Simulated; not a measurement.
## TiOs3 on several prototypes: a ranking of structure types by relaxed energy, step by step

Program: the program's Python interface.

Interactive session:
```pycon
>>> import dft
>>> import numpy as np
>>> import pandas as pd
>>> SETTINGS = {
...     "functional": "PBEsol",
...     "kspacing": 0.27,
...     "occupations": "fermi_dirac",
...     "sigma": 0.05,
... }
>>> def fe3al(first, second, a):
...     return (
...         dft.Lattice.fcc(a)
...         .space_group(225)
...         .atom(first, (0, 0, 0))
...         .atom(second, (0.5, 0.5, 0.5))
...         .atom(second, (0.25, 0.25, 0.25))
...         .primitive()
...     )
...
>>> def reo3(a_site, b_site, a):
...     return (
...         dft.Lattice.cubic(a)
...         .space_group(221)
...         .atom(a_site, (0, 0, 0))
...         .atom(b_site, (0.5, 0, 0))
...     )
...
>>> def cu3au(a_site, b_site, a):
...     return (
...         dft.Lattice.cubic(a)
...         .space_group(221)
...         .atom(a_site, (0, 0, 0))
...         .atom(b_site, (0, 0.5, 0.5))
...     )
...
>>> def ground_state(name, crystal):
...     calc = (
...         crystal.calculation()
...         .functional(SETTINGS["functional"])
...         .basis(41 * dft.Ry)
...         .kpoints(spacing=SETTINGS["kspacing"])
...         .occupations(SETTINGS["occupations"], width=SETTINGS["sigma"])
...         .stress()
...         .band_table()
...     )
...     calc = calc.relax(force_tolerance=0.03, cell=True)
...     return calc.run(threads=1, pin="off")
...
>>> def relaxed_twice(name, crystal):
...     # the second pass draws mesh and plane waves anew for the relaxed cell
...     first = ground_state(name, crystal)
...     again = dft.Crystal(lattice=dft.Lattice.of(first.lattice.cell_ang))
...     for site in first.report["lattice"]["sites"]:
...         again = again.atom(site["symbol"], site["position_frac"])
...     return ground_state(name, again)
...
>>> def pressure_gpa(outcome):
...     return float(np.trace(outcome.report["stress_gpa"]) / 3)
...
>>> def volume_per_atom(outcome):
...     return abs(np.linalg.det(outcome.lattice.cell_ang)) / len(outcome.lattice.sites)
...
>>> phases = {}
>>> phases["Fe3Al"] = fe3al("Ti", "Os", 6.17)
>>> phases["ReO3"] = reo3("Ti", "Os", 4.24)
>>> phases["Cu3Au"] = cu3au("Ti", "Os", 3.89)
>>> done = {}
>>> for name, crystal in phases.items():
...     try:
...         done[name] = relaxed_twice(name, crystal)
...     except dft.NonConvergedError as error:
...         print(name, "did not converge:", str(error)[:120])
...

>>> energy = {name: o.report["energy_sigma0_ev"] / len(o.lattice.sites) for name, o in done.items()}
>>> lowest = min(energy.values())
>>> rows = [(name, len(o.lattice.sites), 1000 * (energy[name] - lowest), pressure_gpa(o), volume_per_atom(o)) for name, o in done.items()]
>>> rows.sort(key=lambda row: row[2])
>>> print(pd.DataFrame(rows, columns=["phase", "atoms", "dE (meV/atom)", "P (GPa)", "V (A^3/atom)"]).round(4).to_string(index=False))
phase  atoms  dE (meV/atom)  P (GPa)  V (A^3/atom)
Cu3Au      4         0.0000   0.0201       14.1974
Fe3Al      4       324.5008   0.0201       14.3535
 ReO3      4      3154.8276   0.0000       22.6292
```

Reading the output:
- For the metals among these phases the mesh is modest: differences between phases can be off by up to 40 meV an atom.
- Pressure is positive in compression.
- Spin-orbit coupling, which matters for elements this heavy, is left out.
- The cells are built on prototypes, so most aren't the phase found in nature. Rows bear the name of their start, and a relaxation keeps or raises the symmetry. Differences under about 40 meV an atom lie within the error of mesh and functional.
- Finished in 2.8 min on 1 thread of Arm Neoverse N1, on a shared host, peak memory 0.56 GiB.

(Lines on the test bed's own set-up are left out of the output.)
